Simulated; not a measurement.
Free-standing sheet of SnO2 (a trial structure of the 1T type), cell area 8.954 Å²:

```
CELL_PARAMETERS angstrom
3.21543 0.00000 0.00000
-1.60772 2.78465 0.00000
0.00000 0.00000 32.00000
ATOMIC_POSITIONS crystal
Sn 0.00000 0.00000 0.50000
O 0.33333 0.66667 0.53174
O 0.66667 0.33333 0.46826
```

Level of theory: DFT PBE+D3(BJ), scalar-relativistic, plane waves, PAW. Plane waves to 420 eV, a k mesh through Γ of 12×12×1 on the computed 3-atom cell and Gaussian smearing (0.02 eV); no spin polarisation. The sheet is isolated along c (Coulomb cut-off).

In an external field along +c, atoms held, its energy changes by -2.967 meV a cell at +0.2 V/Å and by -2.967 meV at −0.2 V/Å.

(1) What dipole and polarisability along c does the sheet have?

(2) What thickness does that polarisability stand for?

(3) Predict the energy change at +0.35 V/Å.

## Answers

(1) ΔE = −pF − αF²/2. The odd part gives p = −[ΔE(+F) − ΔE(−F)]/(2F) = 0.0000 e·Å a cell (none within the accuracy). The even part gives α = −[ΔE(+F) + ΔE(−F)]/F² = 0.1484 e·Å²/V.

(2) α/(ε0·A) = 0.1484 × 180.95/8.954 = 3.00 Å. For a slab of thickness t and dielectric constant ε this equals t(1 − 1/ε), so it is the thickness over which the sheet would screen the field wholly.

(3) −p·0.35 − α·0.35²/2 = -9.09 meV; the calculation gives -9.09 meV, so the response is still linear.

Cost: 4 runs of about 3.2 core-minutes in all, on Arm Neoverse V1, Intel Xeon Processor @ 2.50GHz (Skylake/Cascade Lake) (shared hosts).